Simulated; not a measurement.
Reactions of `CCB(O)O`.

Isolated molecules relaxed with PBE0-D4/def2-TZVP; ΔE leaves out vibrations. CBS: MP2 limit from def2 TZ/QZ plus the TZ coupled-cluster correction, frozen cores. This one scheme is used for every species. Double bonds are as drawn, so ΔE can hold a change between cis and trans. DFT in def2-TZVPP. def2 core potentials past Kr. For As, Se, Te, Zr outer-core shells are correlated without core-valence functions, which leaves a few kJ/mol of doubt a bond. Scalar relativity is left out up to krypton. One conformer a species, not always the lowest.

```tsv
reaction	PBE-D4 (kcal/mol)	MP2/CBS(def2) (kcal/mol)	CCSD(T)/CBS(def2) (kcal/mol)
`CCB(O)O` + `C[O][Zn][F]` → `OB(O)[O][Zn][F]` + `CCC`	-41.4	-46.3	-45.6
`CCB(O)O` + `CC[O][Zr]([OH])([OH])[O]CC` → `CC[O][Zr]([OH])([O]CC)[O]CC` + `OBO`	15.7	17.8	16.8
`CCB(O)O` + `O/C=C\Cl` → `CO/C=C/Cl` + `CB(O)O`	15.8	17.4	16.3
`CCB(O)O` + `[SiH3][AsH2]` → `CC[AsH][SiH3]` + `OBO`	7.8	5.9	7.3
`CCB(O)O` + `C=C[Te][SiH2]C` → `C[SiH2][Te]B(O)O` + `C=CCC`	-9.8	-10.8	-10.0
`CCB(O)O` + `C[SiH2][TeH]` → `C[SiH2][Te]B(O)O` + `CC`	-9.8	-12.2	-9.8
`CCB(O)O` + `C[O][Zn][O][SiH3]` → `CCB(O)O[SiH3]` + `C[O][Zn][OH]`	3.7	4.4	4.7
`CCB(O)O` + `C[SiH2]O` → `C[SiH2]OB(O)O` + `CC`	-29.3	-30.9	-31.1
`CCB(O)O` + `C[SeH]` → `C[Se]B(O)O` + `CC`	-13.4	-14.9	-13.4
`CCB(O)O` + `C=COB(O)O` → `OB(O)OB(O)O` + `C=CCC`	-32.0	-37.0	-36.1
```

Largest T1 diagnostic: 0.017, for `C[O][Zn][F]`.

Wall times of runs on species here (6 to 27 atoms): PBE-D4/def2-TZVPP single point (26 runs), 0.75 to 23 s each on 2 to 11 threads, plus one NVIDIA H100 GPU for 7 of the runs; PBE0-D4/def2-TZVP vibrational analysis (17 runs), 20 s to 4.5 min each on 2 to 4 threads, plus one NVIDIA H100 GPU for 2 of the runs. They ran on various AMD EPYC, Arm Neoverse and Intel Xeon processors (where recorded). Some hosts and some GPUs were shared, and the program was a development build.
